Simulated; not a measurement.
The calculation used DFT PBE, scalar-relativistic, plane waves, PAW. Settings: cutoff 420 eV, Γ-centred meshes spaced at most about 0.3 Å⁻¹, and about 0.25 Å⁻¹ or finer for metals (2π included), Gaussian smearing. No spin polarisation.

Each guess is relaxed in cell and atoms at zero pressure, on a coarse mesh first where it starts far from rest and then on a converged one. The steps can't lower the symmetry of the start, but it can rise. Energies are static (0 K, no zero-point motion).

Two unrelaxed guesses for ScIn3SbP:

A.

```
CELL_PARAMETERS angstrom
6.14682 0.00000 0.00000
-3.07341 5.32330 0.00000
0.00000 0.00000 4.61079
ATOMIC_POSITIONS crystal
Sc 0.00000 0.00000 0.00000
In 0.50051 0.00102 0.50000
In 0.99898 0.49949 0.50000
In 0.50051 0.49949 0.50000
Sb 0.66667 0.33333 0.00000
P 0.33333 0.66667 0.00000
```

B.

```
CELL_PARAMETERS angstrom
4.36370 0.00000 0.00000
0.00000 4.36370 0.00000
0.00000 0.00000 8.85397
ATOMIC_POSITIONS crystal
Sc 0.00000 0.00000 0.50000
In 0.00000 0.00000 0.77000
In 0.00000 0.00000 0.23000
In 0.50000 0.50000 0.50000
Sb 0.00000 0.00000 0.00000
P 0.50000 0.50000 0.00000
```

Question: Where do they end, and which end is lower?

Answer: A ends lower, by 82 meV/atom. A: P-6m2 at 25.1 Å³/atom → P-6m2 at 26.0 Å³/atom; B: P4/mmm at 28.1 Å³/atom → P4/mmm at 30.9 Å³/atom. Counting P or Sb atoms around In and Sc (for each partner element, those within 1.25 times its shortest distance or 1.15 times the sum of covalent radii, where it is the nearest in units of that sum or under 1.3; a plus sign parts groups by distance over the sum of covalent radii; the shortest distance is added where it exceeds 1.18 times the sum of covalent radii; a slash parts the counts of unlike sites), the end of A has Sc 6, In 4 and the end of B has Sc 2+8 from 5.8 Å, In 1/8 from 6.5 Å. End of A. Conventional cell: a = 5.719 Å, c = 5.509 Å. Around Sc lie 3 P at 3.30 Å and 3 Sb at 3.30 Å; around In lie 4 In at 2.83–2.89 Å, 2 P at 3.20 Å and 2 Sb at 3.22 Å; around Sb lie 6 In at 3.22 Å, 3 P at 3.30 Å and 3 Sc at 3.30 Å; P has 6 In at 3.20 Å, 3 Sb at 3.30 Å and 3 Sc at 3.30 Å. End of B. Conventional cell: a = 3.991 Å, c = 11.639 Å. Sc has 6 In at 2.82–2.90 Å; In on a site of symmetry 4mm is surrounded by 1 Sc at 2.90 Å and 1 Sb at 2.92 Å; Sb has 4 P at 2.82 Å and 2 In at 2.92 Å; P is surrounded by 4 Sb at 2.82 Å; 1 more site not described.

Ends held by symmetry can be saddle points. Neither end is the lowest form computed: that has space group P4/mmm (No. 123) and lies 181 meV/atom below the better end. Even the lowest of the cells shown lies +0.21 eV/atom against the elements. Spin–orbit coupling, which can matter for Sb, is left out. Some structure types and database cells were kept out of the candidates from the start, so a known form may be missing.
